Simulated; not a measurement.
**OsO2: single point with PBE+U**

Crystal: OsO2.

```xyz
6
Lattice="4.8654 2.4327 2.4327 2.4327 4.8654 2.4327 2.4327 2.4327 4.8654" Properties=species:S:1:pos:R:3 pbc="T T T"
Os    0.0000    0.0000    0.0000
Os    4.8654    4.8654    4.8654
O     1.2164    1.2164    1.2164
O     6.0818    6.0818    6.0818
O     3.6491    3.6491    3.6491
O     8.5145    8.5145    8.5145
```

The cell comes from a database or a generator and needn't be the stable form of this composition.

The cell isn't the ideal one: another cell of the same crystal, with 6 atoms.

```yaml
Program: an electronic-structure code
Task: single point
Functional: PBE
Potentials_or_basis: built-in PAW
Cutoff: "420 eV (not typed: the program's choice for these potentials)"
k_mesh: 6 × 6 × 6
Occupations: gaussian, width 0.05 eV
Spin: collinear spin, antiferromagnetic start
Starting_moments: "[1.0, -1.0, 0.0, 0.0, 0.0, 0.0] μB"
Hubbard_terms: Os d U = 5 eV
Hubbard_projectors: ortho-atomic (the default)
Double_counting: fll (the default)
```

```json
{"Pressure": "2.3 GPa", "Band gap on the k mesh": "2.95 eV", "Net moment": "0.00 μB per cell", "Absolute moment": "0.00 μB per cell"}
```

Levels at points of the mesh, in eV from the valence-band top:
Spin up:
| k point | band 25 | band 26 | band 27 | band 28 | band 29 | band 30 | band 31 | band 32 |
| --- | --- | --- | --- | --- | --- | --- | --- | --- |
| (0.00, 0.00, 0.00) | -1.54 | -1.16 | -1.16 | -1.16 | 2.95 | 5.81 | 5.81 | 5.98 |
| (0.00, 0.00, -0.50) | -1.41 | -1.41 | -0.49 | -0.49 | 3.43 | 3.43 | 4.67 | 4.67 |
| (0.00, -0.50, -0.50) | -1.54 | -1.54 | -1.22 | -0.37 | 2.95 | 2.95 | 4.70 | 4.70 |
| (-0.50, -0.50, -0.50) | -0.50 | -0.50 | -0.50 | -0.50 | 4.43 | 4.43 | 6.02 | 6.02 |
Spin down:
| k point | band 25 | band 26 | band 27 | band 28 | band 29 | band 30 | band 31 | band 32 |
| --- | --- | --- | --- | --- | --- | --- | --- | --- |
| (0.00, 0.00, 0.00) | -1.54 | -1.16 | -1.16 | -1.16 | 2.95 | 5.81 | 5.81 | 5.98 |
| (0.00, 0.00, -0.50) | -1.41 | -1.41 | -0.49 | -0.49 | 3.43 | 3.43 | 4.67 | 4.67 |
| (0.00, -0.50, -0.50) | -1.54 | -1.54 | -1.22 | -0.37 | 2.95 | 2.95 | 4.70 | 4.70 |
| (-0.50, -0.50, -0.50) | -0.50 | -0.50 | -0.50 | -0.50 | 4.43 | 4.43 | 6.02 | 6.02 |

Eigenvalues of the final occupation matrices:
```csv
site,spin,trace,eigenvalues
site 1,1,3.03,0.35 0.35 0.35 0.99 0.99
site 1,2,3.03,0.35 0.35 0.35 0.99 0.99
site 2,1,3.03,0.35 0.35 0.35 0.99 0.99
site 2,2,3.03,0.35 0.35 0.35 0.99 0.99
```

It took 8.1 s on 2 threads of AMD EPYC 9R45 96-Core Processor (Zen 5), with other jobs on the host, peak memory 0.53 GiB.

Caveat: the magnetic or orbital state may not be the lowest; the pressure holds a Pulay correction of +0.9 GPa for the finite cutoff; spin-orbit coupling is left out, which moves the levels of the heavy elements; the starting moments weren't kept. A k mesh can miss the band edges.
